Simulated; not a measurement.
The calculation used an electronic-structure code, DFT PBE, scalar-relativistic, plane waves, PAW. Settings: cutoff 420 eV, Γ-centred meshes spaced at most about 0.3 Å⁻¹, and about 0.25 Å⁻¹ or finer for metals (2π included), Gaussian smearing. No spin polarisation.

Temperature and zero-point effects are left out.

Two forms of ZrNbTe₃ were relaxed alike.

A.

```
CELL_PARAMETERS angstrom
3.75614 0.00000 0.00000
-1.87807 3.25291 0.00000
0.00000 0.00000 11.08229
ATOMIC_POSITIONS crystal
Zr 0.00000 0.00000 0.52613
Nb 0.66667 0.33333 0.17034
Te 0.33333 0.66667 0.33640
Te 0.66667 0.33333 0.69444
Te 0.33333 0.66667 0.00769
```

B.

```
CELL_PARAMETERS angstrom
7.21547 0.00000 0.00000
0.00000 3.75801 0.00000
-2.64584 0.00000 9.70302
ATOMIC_POSITIONS crystal
Zr 0.77485 0.25000 0.50077
Zr 0.22515 0.75000 0.49923
Nb 0.60781 0.25000 0.12497
Nb 0.39219 0.75000 0.87503
Te 0.22105 0.25000 0.00929
Te 0.77895 0.75000 0.99071
Te 0.50817 0.75000 0.31962
Te 0.49183 0.25000 0.68038
Te 0.00112 0.25000 0.30371
Te 0.99888 0.75000 0.69629
```

Question: Which form is favoured at zero pressure, and by what margin per atom?

Answer: B is lower, by 157 meV/atom. A has space group P3m1 (No. 156), 27.1 Å³/atom and no gap on its mesh; B has space group P2_1/m (No. 11), 26.3 Å³/atom and no gap. Counting Te atoms around Nb and Zr (those within 1.25 times the shortest such distance or 1.15 times the sum of covalent radii, 1.27 where that leaves under three), A and B both have Zr 6, Nb 6. Both come from invented guesses.

No dispersion correction is applied, so the spacing and binding between layers, chains or molecules are poorly described (P3m1), and this can change margins and order among such cells. Spin–orbit coupling, which can matter for Te, is left out. Cells relaxed within their symmetry can be saddle points.
